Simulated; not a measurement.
The calculation used DFT PBE, scalar-relativistic, plane waves, PAW. All cells share a 420 eV cutoff and Γ-centred k meshes spaced at most about 0.3 Å⁻¹ (2π included). No spin polarisation.

Each guess is relaxed in cell and atoms at zero pressure, on a coarse mesh first where it starts far from rest and then on a converged one. The steps can't lower the symmetry of the start, but it can rise. Energies are static (0 K, no zero-point motion).

Two unrelaxed guesses for Sc₂Ga₃N₅:

A.

```
CELL_PARAMETERS angstrom
1.72022 0.99317 14.04555
-1.72022 0.99317 14.04555
0.00000 -1.98634 14.04555
ATOMIC_POSITIONS crystal
Sc 0.20000 0.20000 0.20000
Sc 0.80000 0.80000 0.80000
Ga 0.00000 0.00000 0.00000
Ga 0.60000 0.60000 0.60000
Ga 0.40000 0.40000 0.40000
N 0.30000 0.30000 0.30000
N 0.90000 0.90000 0.90000
N 0.50000 0.50000 0.50000
N 0.10000 0.10000 0.10000
N 0.70000 0.70000 0.70000
```

B.

```
CELL_PARAMETERS angstrom
-1.72022 1.72022 12.16380
1.72022 -1.72022 12.16380
1.72022 1.72022 -12.16380
ATOMIC_POSITIONS crystal
Sc 0.60000 0.60000 0.00000
Sc 0.40000 0.40000 0.00000
Ga 0.20000 0.20000 0.00000
Ga 0.80000 0.80000 0.00000
Ga 0.00000 0.00000 0.00000
N 0.70000 0.70000 0.00000
N 0.30000 0.30000 0.00000
N 0.90000 0.90000 0.00000
N 0.50000 0.50000 0.00000
N 0.10000 0.10000 0.00000
```

Question: Where do they end, and which end is lower?

Answer: A ends lower, by 28 meV/atom. A: R-3m at 14.4 Å³/atom → R-3m at 10.4 Å³/atom; B: I4/mmm at 14.4 Å³/atom → I4/mmm at 10.6 Å³/atom. Counting N atoms around Ga and Sc (those within 1.25 times the shortest such distance or 1.15 times the sum of covalent radii, 1.27 where that leaves under three), the end of A and the end of B both have Sc 6, Ga 6. End of A. Conventional cell: a = 3.103 Å, c = 37.581 Å. Sc is surrounded by 6 N at 2.21–2.23 Å, 3 Ga at 3.07 Å and 9 Sc at 3.10–3.19 Å; around Ga on a site of symmetry -3m lie 6 N at 2.17 Å; N on a site of symmetry 3m is surrounded by 6 Ga at 2.17 Å; 3 more sites not described. End of B. Conventional cell: a = 3.124 Å, c = 21.656 Å. Around Sc lie 6 N at 2.21 Å, 8 Ga at 3.10–3.12 Å and 4 Sc at 3.12 Å; around Ga on a site of symmetry 4mm lie 1 N at 2.03 Å, 5 N at 2.19–2.21 Å, 8 Ga at 3.03–3.12 Å and 4 Sc at 3.10 Å; N on a site of symmetry 4mm has 1 Ga at 2.03 Å, 4 Ga at 2.21 Å and 1 Sc at 2.21 Å; 3 more sites not described.

Ends held by symmetry can be saddle points.
